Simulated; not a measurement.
**What a trial cell of HfMo₃ relaxes into**

Theory: DFT PBE, scalar-relativistic, plane waves, PAW. Cutoff 420 eV, Γ-centred k mesh, Gaussian smearing, no spin polarisation in the final step.

The start puts HfMo₃ on the ReO3 structure type (Pm-3m, No. 221), with Hf in place of Re, Mo in place of O, at a guessed volume.

```xyz
4
Lattice="4.3182 0.0000 0.0000 0.0000 4.3182 0.0000 0.0000 0.0000 4.3182" Properties=species:S:1:pos:R:3 pbc="T T T"
Hf    0.0000    0.0000    0.0000
Mo    2.1591    0.0000    0.0000
Mo    0.0000    2.1591    0.0000
Mo    0.0000    0.0000    2.1591
```

Cell and atoms relax at zero pressure; the relaxation can't lower the symmetry of the start. After a coarse first stage the cell is made exact in the group found at 0.06 Å.

Energies over the elements count from the elements' standard structures at the same level, with no empirical corrections.

**Question.** Describe the relaxed structure.

**Answer.** It keeps Pm-3m (No. 221). The result has the ReO3 structure. Conventional cell: a = 4.843 Å. Around Hf lie 6 Mo at 2.42 Å; Mo is coordinated by 2 Hf at 2.42 Å.

```xyz
4
Lattice="4.8433 0.0000 0.0000 0.0000 4.8433 0.0000 0.0000 0.0000 4.8433" Properties=species:S:1:pos:R:3 pbc="T T T"
Hf    0.0000    0.0000    0.0000
Mo    2.4216    0.0000    0.0000
Mo    0.0000    2.4216    0.0000
Mo    0.0000    0.0000    2.4216
```

**Question.** What are its volume, energy, density and gap?

**Answer.** The volume per atom is 28.40 Å³, the density is 6.82 g/cm³ and the energy over the elements is 3.13 eV/atom. The gap on the 10×10×10 mesh is 0 eV (a metal).

The final run used a 10×10×10 mesh on its 4-atom cell and 0.10 eV smearing. The k mesh leaves about 4 meV/atom of noise in metals. Spin–orbit coupling is left out. Symmetry constrained the relaxation, so the result can be a saddle point.

Cost: 3 runs of about 1.5 core-minutes in all, on Arm Neoverse V2 (shared hosts).